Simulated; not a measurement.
# What a trial cell of TiSb2 relaxes into

Method: DFT PBE, scalar-relativistic, plane waves, PAW. Cutoff 420 eV, Γ-centred k mesh, Gaussian smearing, no spin polarisation in the final step.

TiSb2 was placed on the 2H molybdenite structure type (P6_3/mmc, No. 194), with Ti in place of Mo, Sb in place of S, at a guessed volume.

```xyz
6
Lattice="3.3326 0.0000 0.0000 -1.6663 2.8861 0.0000 0.0000 0.0000 12.9626" Properties=species:S:1:pos:R:3 pbc="T T T"
Ti    0.0000    1.9241    3.2406
Ti    1.6663    0.9620    9.7219
Sb    0.0000    1.9241    8.1340
Sb    1.6663    0.9620    1.6527
Sb    0.0000    1.9241   11.3098
Sb    1.6663    0.9620    4.8286
```

Cell and atoms relax at zero pressure; the relaxation can't lower the symmetry of the start. After a coarse first stage the cell is made exact in the group found at 0.06 Å.

Energies over the elements count from the elements' standard structures at the same level, with no empirical corrections.

Task: Describe the relaxed structure.

Result: It keeps P6_3/mmc (No. 194), but not the shape of the type it started on. Conventional cell: a = 3.204 Å, c = 17.206 Å. Ti is coordinated by 6 Sb at 2.95 Å and 6 Ti at 3.20 Å; around Sb lie 3 Ti at 2.95 Å and 6 Sb at 3.20 Å.

```cif
data_structure
_symmetry_space_group_name_H-M 'P6_3/mmc'
_symmetry_Int_Tables_number 194
_cell_length_a 3.2036
_cell_length_b 3.2036
_cell_length_c 17.2058
_cell_angle_alpha 90.000
_cell_angle_beta 90.000
_cell_angle_gamma 120.000
_cell_volume 152.93
loop_
_atom_site_label
_atom_site_type_symbol
_atom_site_symmetry_multiplicity
_atom_site_Wyckoff_symbol
_atom_site_fract_x
_atom_site_fract_y
_atom_site_fract_z
_atom_site_occupancy
Ti1 Ti 2 c 0.33333 0.66667 0.25000 1
Sb1 Sb 4 f 0.33333 0.66667 0.61634 1
```

Task: What are its volume, energy, density and gap?

Result: The volume per atom is 25.5 Å³, the density is 6.3 g/cm³ and the energy over the elements is -0.12 eV/atom. The gap on the 12×12×4 mesh is 0 eV (a metal).

The final run used a 12×12×4 mesh on its 6-atom cell and 0.10 eV smearing. For metals, differences of a few meV/atom aren't resolved. Weakly bound directions are ill-defined at this level, which has no dispersion term. Spin–orbit coupling is left out. Symmetry constrained the relaxation, so the result can be a saddle point.

Cost: 3 runs of about 4.2 core-minutes in all, on Arm Neoverse V1 (shared hosts).